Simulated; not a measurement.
# ZnS: the cost of one run

Program: an electronic-structure code. Level of theory: DFT PBE, scalar-relativistic, plane waves, PAW. These are calculated values, not measurements.

1 further run of the same task is left out (it didn't finish).

**1. Starting point**

The structure is orthorhombic, space group Imma (No. 74). Conventional cell: a = 6.295 Å, b = 6.533 Å, c = 3.717 Å, α = 90.00°, β = 90.00°, γ = 90.00°. Zn (site symmetry 2/m) has 4 S at 2.45 Å as nearest neighbours. Around S (site symmetry 2/m) lie 4 Zn at 2.45 Å.

Structure file:

```
CELL_PARAMETERS angstrom
-3.14740 3.26633 1.85839
3.14740 -3.26633 1.85839
3.14740 3.26633 -1.85839
ATOMIC_POSITIONS crystal
Zn 0.00000 0.50000 0.00000
Zn 0.00000 0.00000 0.50000
S 0.00000 0.50000 0.50000
S 0.50000 0.50000 0.00000
```

It is the end of an earlier relaxation with the same method, from a generated guess; it needn't be the stable form of this composition. At a tolerance of 0.05 Å it has space group Imma (No. 74); it has 19.11 Å³/atom, an uncorrected energy of -0.16 eV/atom over the elements.

**2. Static run: bands, density of states and charges**

File input.yaml:

```yaml
crystal:
  lattice:
    - [-3.1473975684, 3.2663298702, 1.858388389]
    - [3.1473975684, -3.2663298702, 1.858388389]
    - [3.1473975684, 3.2663298702, -1.858388389]
  atoms:
    - { symbol: Zn, position: [0.0, 0.5, 0.0] }
    - { symbol: Zn, position: [0.0, 0.0, 0.5] }
    - { symbol: S, position: [0.0, 0.5, 0.5] }
    - { symbol: S, position: [0.5, 0.5, 0.0] }
basis:
  ecutwfc: 420
kpoints:
  mp_grid: { grid: [14, 14, 14] }
  band_path:
    path:
      - [[0.0, 0.0, 0.0], [0.5, -0.5, 0.5], [0.48212565, -0.48212565, 0.51787435]]
      - [[-0.48212565, 0.48212565, 0.48212565], [0.0, 0.0, 0.0], [0.3309269, 0.3309269, -0.3309269]]
      - [[0.6690731, -0.3309269, 0.3309269], [0.5, -0.5, 0.5]]
      - [[0.0, 0.0, 0.0], [0.0, 0.5, 0.0], [0.25, 0.25, 0.25], [0.5, 0.0, 0.0], [0.0, 0.0, 0.0], [0.0, 0.0, 0.5], [0.25, 0.25, 0.25]]
    npoints: 14
hamiltonian:
  xc: pbe
scf:
  occupations: { method: gaussian, width: 0.1 }
  n_extra_bands: 10
output:
  forces: true
  stress: true
  eigenvalues: true
  populations: true
  dos: { projected: true, de: 0.02, nscf_kmesh: { grid: [17, 17, 17] } }
  bader: true
  write_density: true
  write_potential: true
  elf: true
  volumetric_format: npy
```

The run is started by

```bash
$ dft run input.yaml --threads 1 --pin off --max-ram 2560MiB --backend cpu --events-out ev --progress --plain --runs-dir out
```

What time and memory should one allow on 1 thread of Arm Neoverse V1, shared host?

About 2.7 min, with a peak of 1.2 GiB.
